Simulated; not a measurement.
Method: DFT PBE, scalar-relativistic, plane waves, PAW. All cells share a 420 eV cutoff and Γ-centred k meshes spaced at most about 0.3 Å⁻¹ (about 0.25 or finer for metals, 2π included). No spin polarisation.

All energies are static (0 K, no zero-point motion).

Two relaxed structures of Be2Se3:

A.

Space group P-62m (No. 189). a = 6.470 Å, b = 6.470 Å, c = 2.937 Å, α = 90.00°, β = 90.00°, γ = 120.00°
| atom | site | symmetry | x | y | z |
| --- | --- | --- | --- | --- | --- |
| Be | 2c | -6.. | 0.3333 | 0.6667 | 0.0000 |
| Se | 3f | m2m | 0.3298 | 0.3298 | 0.0000 |

B.

Space group Amm2 (No. 38). a = 8.053 Å, b = 3.676 Å, c = 6.647 Å, α = 90.00°, β = 90.00°, γ = 90.00°
```tsv
atom	site	symmetry	x	y	z
Be	4c	.m.	0.7468	0.0000	0.4417
Se	4c	.m.	0.8357	0.5000	0.2753
Se	2b	mm2	0.5000	0.5000	0.0557
```

**Question.** Which is lower in energy, and by how much?

**Answer.** B is lower, by 49 meV/atom. A has space group P-62m (No. 189), 21.3 Å³/atom and no gap on its mesh; B has space group Amm2 (No. 38), 19.7 Å³/atom and no gap. Counting Se atoms around Be (those within 1.25 times the shortest such distance or 1.15 times the sum of covalent radii, 1.27 where that leaves under three), A has Be 3 and B has Be 4. The denser one is the lower, and pressure would at first widen the difference. In A, around Be lie 3 Se at 2.17 Å; Se has 2 Be at 2.17 Å. In B, around Be lie 1 Se at 2.13 Å and 3 Se at 2.26–2.33 Å; around Se on a site of symmetry m lie 3 Be at 2.26–2.33 Å and 1 Se at 2.65 Å; around Se on a site of symmetry mm2 lie 2 Be at 2.13 Å. Both come from invented guesses. The lowest form computed isn't among them: it has space group P1 (No. 1), 20.9 Å³/atom and lies 103 meV/atom below the best shown.

Cells relaxed within their symmetry can be saddle points. Some candidate types were left out of the draw beforehand, so a known form may be missing.
